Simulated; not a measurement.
# Relaxing cadmium (A15)

All numbers below come from DFT, BLYP, plane waves (420 eV) with PAW, scalar-relativistic. The PAW files were generated under PBE, with cores re-solved for the functional.

k-point mesh 5×5×5, Fermi-Dirac smearing 0.1 eV, no spin polarisation. Cell and atoms relax.

Starting structure:

```yaml
crystal:
  lattice:
    - [5.5686472891, 0.0, 0.0]
    - [0.0, 5.5686472891, 0.0]
    - [0.0, 0.0, 5.5686472891]
  atoms:
    - { symbol: Cd, position: [0.0, 0.0, 0.0] }
    - { symbol: Cd, position: [0.5, 0.5, 0.5] }
    - { symbol: Cd, position: [0.25, 0.0, 0.5] }
    - { symbol: Cd, position: [0.75, 0.0, 0.5] }
    - { symbol: Cd, position: [0.5, 0.25, 0.0] }
    - { symbol: Cd, position: [0.5, 0.75, 0.0] }
    - { symbol: Cd, position: [0.0, 0.5, 0.25] }
    - { symbol: Cd, position: [0.0, 0.5, 0.75] }
hamiltonian:
  xc: blyp
  pseudopotentials:
    kind: paw
    paw:
      Cd: "pseudopotentials/Cd.paw"
basis:
  ecutwfc: 420
  fft_grid_basis: typed
kpoints:
  mp_grid: { grid: [5, 5, 5], shift: [0, 0, 0] }
magnetization:
  spin_polarized: false
scf:
  occupations: { method: fermi_dirac, width: 0.1 }
relax:
  max_steps: 60
  f_tol: 0.01
  cell: {}
```

Task: The pressure at the start is 8.7 GPa. By how much does the volume change?

Result: From 21.59 to 27.03 Å³ per atom, 25.2 %. The final cell has a = 6.002 Å.

Task: How much energy does the relaxation gain?

Result: 110.1 meV per atom.

Timing: the BLYP relaxation behind this (8 atoms in its input) needed 15 s of wall time on 4 threads of Arm Neoverse V2, with a peak memory of 0.75 GiB. The command was `dft run input.yaml --threads 4 --pin off --max-ram 8192MiB --backend cpu --events-out ev --progress --plain --runs-dir out`. The host was shared, so the time is rough. The program was a development build.
